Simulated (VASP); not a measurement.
Runs of VASP 6.6.1 on TaO2. The cell holds a slab with vacuum, 3 atoms: a = 2.966 Å, b = 2.966 Å, c = 32.000 Å, α = 90.00°, β = 90.00°, γ = 120.00°. The cell was built by a generator and needn't be a form met in nature.

```csv
cell,k mesh,gap on the mesh (eV),largest force (eV/Å)
"P-6m2, 81.26 Å³/atom",18 × 18 × 1,none,(a)
"P-6m2, 84.38 Å³/atom",9 × 9 × 1,none,4.47
"P-6m2, 81.28 Å³/atom",18 × 18 × 1,none,0.09
"P-6m2, 81.26 Å³/atom",9 × 9 × 1,none,0.09
```

Alike in all rows: task single point; level PBE+D3(BJ); potentials or basis VASP PAW PBE potentials, release 64 (Ta_pv, O); no spin polarisation; cutoff (eV) 520; smearing gaussian 0.1 eV.

Problem. Estimate the missing entries.

Solution. (a) 0.07.

Caveats: an odd number of electrons without spin polarisation forces a metal; a magnetic or distorted state may lie lower.

A k mesh can miss the band edges, and the runs leave out spin-orbit coupling on Ta.

A gap of «none» marks a metal or a gap under the smearing width.

Cost: 4 timed runs behind this (PBE+D3(BJ) single point; inputs of 3 atoms) needed 67 s to 4.1 min of wall time each, on one MPI rank of Intel Xeon Platinum 8259CL (Skylake/Cascade Lake). Launch command: `mpirun -np 1 vasp_std > vasp.out`. The hosts were shared with other jobs.
